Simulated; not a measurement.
Ba2SeS as one 4-atom ordering (P4/mmm) on the rocksalt lattice, relaxed with r2SCAN: 8 runs, each a construction of maximally localised Wannier functions. Space group P4/mmm (No. 123), tetragonal; conventional cell a = 4.624 Å, c = 6.541 Å, 34.97 Å³ an atom. S has 6 Ba at 3.27 Å; Ba has 4 Se at 3.27 Å and 2 S at 3.27 Å; Se has 6 Ba at 3.27 Å; Ba has 4 S at 3.27 Å and 2 Se at 3.27 Å. No spin polarisation. The prototype was imposed, so other structures may be more stable.

```
CELL_PARAMETERS angstrom
4.62449 0.00000 0.00000
0.00000 4.62449 0.00000
0.00000 0.00000 6.54121
ATOMIC_POSITIONS crystal
S 0.00000 0.00000 0.00000
Ba 0.00000 0.00000 0.50000
Se 0.50000 0.50000 0.50000
Ba 0.50000 0.50000 0.00000
```

Windows count from the top of the filled bands; a dash means that no such window was set (without an outer window there is no disentanglement). Rows marked drawn have settings drawn at random (some not listed).

| functional | SCF mesh | trial orbitals | functions | mesh | window (eV) | frozen (eV) | settings | Ω total (Å²) | Ω invariant (Å²) | largest spread (Å²) | least projectability | interpolation miss of the model's filled bands (eV, to the nearest computed level) |
| --- | --- | --- | --- | --- | --- | --- | --- | --- | --- | --- | --- | --- |
| PBE | 4×4×4 | S s, S p, Se s, Se p | 8 | 4×4×4 | – | – | chosen | 21.43 | 19.25 | 2.96 | 0.73 | 0.046 |
| PBE | 4×4×4 | S s, S p, Se s, Se p | 8 | 4×4×2 | – | – | chosen | 20.20 | 18.16 | 2.84 | 0.73 | 0.121 |
| PBE | 4×4×4 | S s, S p, Se s, Se p | 8 | 6×6×4 | – | – | chosen | 22.29 | 20.06 | 3.10 | 0.73 | 0.015 |
| r2SCAN | 4×4×4 | S s, S p, Se s, Se p | 8 | 4×4×4 | – | – | chosen | 21.31 | 19.12 | 2.92 | 0.72 | 0.052 |
| HSE06 | 4×4×4 | S s, S p, Se s, Se p | 8 | 4×4×4 | – | – | chosen | 22.44 | 20.23 | 3.07 | 0.68 | – |
| HSE06 | 4×4×4 | S p, Se p | 6 | 4×4×4 | – | – | chosen | 15.34 | 15.30 | 2.75 | 0.93 | – |

Task: Estimate from these rows what the further settings give.

| functional | SCF mesh | trial orbitals | functions | mesh | window (eV) | frozen (eV) | settings |
| --- | --- | --- | --- | --- | --- | --- | --- |
| PBE | 4×4×4 | S p, Se p | 6 | 4×4×4 | – | – | drawn |
| r2SCAN | 4×4×4 | S p, Se p | 6 | 4×4×4 | – | – | chosen |

Result:

| functional | SCF mesh | trial orbitals | functions | mesh | window (eV) | frozen (eV) | settings | Ω total (Å²) | Ω invariant (Å²) | largest spread (Å²) | least projectability | interpolation miss of the model's filled bands (eV, to the nearest computed level) |
| --- | --- | --- | --- | --- | --- | --- | --- | --- | --- | --- | --- | --- |
| PBE | 4×4×4 | S p, Se p | 6 | 4×4×4 | – | – | drawn | 15.91 | 15.86 | 2.85 | 0.92 | 0.041 |
| r2SCAN | 4×4×4 | S p, Se p | 6 | 4×4×4 | – | – | chosen | 15.38 | 15.33 | 2.75 | 0.93 | 0.037 |

A dash in the last column means that the miss wasn't evaluated.

For S s, S p, Se s, Se p with PBE the spread goes 20.20 Å² (4×4×2), 21.43 Å² (4×4×4), 22.29 Å² (6×6×4): finite differences on a coarse mesh understate it.

Spin-orbit coupling is left out.

Cost: 8 timed runs behind this (inputs of 4 atoms) took 3.6 s to 2.9 min of wall time each (median 6.5 s), on 4 threads of Arm Neoverse V2. Launch command: `dft run input.yaml --threads 4 --pin off --max-ram 3686MiB --backend cpu --events-out ev --progress --plain --runs-dir out`. The hosts were shared, so the times are rough. The program was a development build.
